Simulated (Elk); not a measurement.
**Turning relativity up and down in Pt (bcc type)**

```
CELL_PARAMETERS angstrom
-1.54563 1.54563 1.54563
1.54563 -1.54563 1.54563
1.54563 1.54563 -1.54563
ATOMIC_POSITIONS crystal
Pt 0.00000 0.00000 0.00000
```

This is a prototype cell at a chosen volume, and whether it is the ground state is a separate question.

Level of theory: DFT with LDA, scalar-relativistic, in Elk 11.2.3 (with local patches); a Γ-centred 17×17×17 k mesh, Fermi–Dirac smearing of 0.082 eV, R·Kmax = 7.5, lmax = 8, sphere radii Pt 2.40 bohr, no spin polarisation. all-electron APW+lo with Dirac cores.

Spin–orbit coupling is left out of the bands (the Dirac cores keep it), which matters for the heavy atoms. Elk's basis wasn't converged run by run.

The speed of light is multiplied by the factor in the first column at a fixed cell: 100 is the non-relativistic limit, and factors under 1 make relativity stronger than in nature. Core levels are depths below the Fermi level (valence top where gapped); d and s states are counted within 12 eV under the Fermi level.

```
c/c0  N(EF), interpolated DOS (states/eV/atom)  Pt 5s (eV)  Pt 4p splitting (eV)  centre of filled d (eV)  filled s in the sphere (e)  sphere electrons − Z, Pt
   1                                      0.98        98.4                 90.68                    -3.01                        0.45                    -1.798
1.15                                         ?        91.7                 64.03                    -3.04                        0.40                         ?
 1.5                                      0.94        84.3                 34.68                    -3.06                        0.35                         ?
 100                                      0.94        75.4                  0.01                    -3.11                        0.29                    -1.684
```

Q: Give the missing entry: row "1.5", column "sphere electrons − Z, Pt".

A: -1.740.

Q: What belongs in the row "1.15", column "sphere electrons − Z, Pt"?

A: -1.774.

Q: What belongs in the row "1.15", column "N(EF), interpolated DOS (states/eV/atom)"?

A: 0.95.

Cost: 4 timed runs behind this took 23 to 24 s of wall time each, on one thread of Intel Xeon 6975P-C (Granite Rapids). Launch command: `OMP_NUM_THREADS=1 elk`. The hosts were shared with other jobs.
